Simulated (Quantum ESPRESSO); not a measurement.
## CuO under changes of volume

One of the cells (12.605 Å³/atom); the others are scaled copies at fixed shape and fractional positions:

```
CELL_PARAMETERS angstrom
3.28802 0.00000 0.00000
-1.64401 2.84751 0.00000
0.00000 0.00000 5.38502
ATOMIC_POSITIONS crystal
Cu 0.66667 0.33333 0.00000
Cu 0.33333 0.66667 0.50000
O 0.66667 0.33333 0.62520
O 0.33333 0.66667 0.12520
```

Measurements of this composition are mostly on another form, of space group No. 15.

* Program: Quantum ESPRESSO 7.5
* Functional: PBE
* Potentials or basis: SSSP 1.3 efficiency PBE
* Cutoff: 748 eV
* Density cutoff: 5987 eV
* k mesh: 9 × 9 × 5
* Occupations: fermi-dirac, width 0.05 eV
* Spin: no spin polarisation

```csv
volume (Å³/atom),energy over the lowest point (meV/atom),pressure (GPa),largest force (eV/Å)
11.848,0.00,-2.7,0.101
12.100,5.85,-5.2,0.091
12.352,15.40,-7.5,0.082
12.605,28.28,-9.4,0.074
12.857,?,?,?
13.109,62.35,-12.7,0.059
13.361,82.93,-14.0,0.053
```

Problem. What does the run at 12.857 Å³/atom give?

Solution. Energy over the lowest point 44.03 meV/atom; pressure -11.1 GPa; largest force 0.066 eV/Å.

Worked out: A Birch-Murnaghan fit of order 3 (a polynomial in V^(-2/3)) to the other rows has its minimum at 11.63 Å³/atom, just outside them, with B0 = V·E''(V) = 136 GPa and B' = 4.6 at fixed shape and positions, which overstates the stiffness. It gives 44.03 meV/atom at 12.857 Å³/atom, against the run's 44.03, and -dE/dV = -10.9 GPa, against -11.1.

Energies are extrapolated to zero smearing.

Caveats: the run has no spin polarisation.

Cost: 6 timed runs behind this (PBE single point; inputs of 4 atoms) took 31 to 36 s of wall time each (median 33 s), on one thread of Intel Xeon Platinum 8488C (Sapphire Rapids). Launch command: `OMP_NUM_THREADS=1 pw.x -in pw.in > pw.out`. The hosts were shared with other jobs.
